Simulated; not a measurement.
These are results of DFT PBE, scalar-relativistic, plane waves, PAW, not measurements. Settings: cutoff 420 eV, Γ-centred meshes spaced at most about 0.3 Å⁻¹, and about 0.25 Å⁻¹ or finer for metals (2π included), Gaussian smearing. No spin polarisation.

Temperature and zero-point effects are left out.

Two forms of In₂As₃ were relaxed alike.

A.

```cif
data_structure
_symmetry_space_group_name_H-M 'P-4m2'
_symmetry_Int_Tables_number 115
_cell_length_a 3.8506
_cell_length_b 3.8506
_cell_length_c 8.4451
_cell_angle_alpha 90.000
_cell_angle_beta 90.000
_cell_angle_gamma 90.000
_cell_volume 125.22
loop_
_atom_site_label
_atom_site_type_symbol
_atom_site_symmetry_multiplicity
_atom_site_Wyckoff_symbol
_atom_site_fract_x
_atom_site_fract_y
_atom_site_fract_z
_atom_site_occupancy
In1 In 2 g 0.50000 0.00000 0.36811 1
As1 As 2 g 0.00000 0.50000 0.20948 1
As2 As 1 b 0.50000 0.50000 0.00000 1
```

B.

```cif
data_structure
_symmetry_space_group_name_H-M 'Pn-3m:1'
_symmetry_Int_Tables_number 224
_cell_length_a 6.5579
_cell_length_b 6.5579
_cell_length_c 6.5579
_cell_angle_alpha 90.000
_cell_angle_beta 90.000
_cell_angle_gamma 90.000
_cell_volume 282.03
loop_
_atom_site_label
_atom_site_type_symbol
_atom_site_symmetry_multiplicity
_atom_site_Wyckoff_symbol
_atom_site_fract_x
_atom_site_fract_y
_atom_site_fract_z
_atom_site_occupancy
In1 In 4 b 0.25000 0.25000 0.25000 1
As1 As 6 d 0.00000 0.50000 0.50000 1
```

**Question.** Which form is favoured at zero pressure, and by what margin per atom?

**Answer.** A is lower, by 80 meV/atom. A has space group P-4m2 (No. 115), 25.0 Å³/atom and no gap on its mesh; B has space group Pn-3m (No. 224), 28.2 Å³/atom and no gap. Counting As atoms around In (those within 1.25 times the shortest such distance or 1.15 times the sum of covalent radii; a plus sign parts nearer from farther groups), A has In 4+3 and B has In 6. A holds As–As nets (shortest 2.61 Å); in B the shortest As–As distance is 3.28 Å. The denser one is the lower, and pressure would at first widen the difference. Even the lower one lies +0.10 eV/atom against the reference forms of the elements (uncorrected), so neither is stable at this level. Both come from invented guesses. The lowest form computed isn't among them: it has space group P-3m1 (No. 164), 29.0 Å³/atom and lies 48 meV/atom below the best shown.

In P-4m2 an odd number of electrons in the primitive cell allows no gap without spin; a larger cell or a magnetic state could open one. Cells relaxed within their symmetry can be saddle points. Some types were kept out of the candidates beforehand, so the set may lack a known form.
